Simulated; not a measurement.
All numbers below come from DFT PBE, scalar-relativistic, plane waves, PAW. Several structures of Sn3TeS2 from a search were relaxed, and the powder pattern of one of them was computed from 10° to 70° in 2θ (λ = 1.5406 Å).

Cu Kα1 powder pattern (kinematic, no thermal factors).
2θ (°) (relative intensity): 12.25 (62), 18.42 (13), 24.65 (4), 25.49 (16), 26.23 (37), 28.37 (31), 30.95 (1), 31.63 (100), 35.75 (3), 37.35 (7), 40.51 (31), 44.92 (36), 45.76 (21), 46.74 (14), 48.94 (5), 50.54 (4), 51.42 (1), 51.91 (3), 52.36 (2), 52.77 (5), 53.99 (5), 55.55 (1), 55.98 (19), 57.44 (7), 59.80 (11), 62.07 (9), 63.81 (8), 64.60 (1), 66.06 (7), 69.91 (8)

Question: Which structure gives it?
A.

```
Sn Te S
1.0
     3.78521   -2.13461    0.00000
     3.78521    2.13461    0.00000
    -0.12718    0.00000   10.37995
Sn Te S
3 1 2
Direct
  0.97849 0.97849 0.50175
  0.65022 0.65022 0.81204
  0.31869 0.31869 0.19167
  0.00951 0.00951 0.99900
  0.68552 0.68552 0.34158
  0.35268 0.35268 0.65396
```

B.

```
Sn Te S
1.0
    -2.12717    3.05324    6.38743
     2.12717   -3.05324    6.38743
     2.12717    3.05324   -6.38743
Sn Te S
3 1 2
Direct
  0.50000 0.00000 0.50000
  0.81671 0.31672 0.50000
  0.18329 0.68329 0.50000
  0.00000 0.00000 0.00000
  0.33789 0.33789 0.00000
  0.66211 0.66211 0.00000
```

C.

```
Sn Te S
1.0
    -2.15251    2.15251    9.03659
     2.15251   -2.15251    9.03659
     2.15251    2.15251   -9.03659
Sn Te S
3 1 2
Direct
  0.17558 0.17558 0.00000
  0.82442 0.82442 0.00000
  0.50000 0.50000 0.00000
  0.00000 0.00000 0.00000
  0.33264 0.33264 0.00000
  0.66736 0.66736 0.00000
```

D.

```
Sn Te S
1.0
     4.03229    0.00000    0.00000
    -2.01614    3.49207    0.00000
     0.00000    0.00000   14.43504
Sn Te S
3 1 2
Direct
  0.33333 0.66667 0.06999
  0.33333 0.66667 0.41015
  0.00000 0.00000 0.58070
  0.00000 0.00000 0.94897
  0.66667 0.33333 0.66895
  0.66667 0.33333 0.32124
```

Answer: D. Its strongest line, at 2θ = 31.63°, has d = λ/(2 sin θ) = 2.826 Å and is the (1 0 3) reflection of the conventional P3m1 cell with a = 4.032 Å, c = 14.435 Å. The others have their strongest lines at 29.3° (I4/mmm); 29.4° (Cm); 29.7° (Immm). In energy it lies 55 meV/atom above the lowest of those shown.

These are computed cells and needn't be stable.

Timing: 4 of the runs behind this (PBE cell relaxation; inputs of 6 atoms) needed 2.4 to 8.7 min of wall time each, on 1 to 4 threads of Arm Neoverse V2. Launch command of the longest: `dft run input.yaml --threads 1 --pin off --max-ram 2560MiB --backend cpu --events-out ev --progress --plain --runs-dir out`. The hosts were shared with other jobs. The program was a development build.
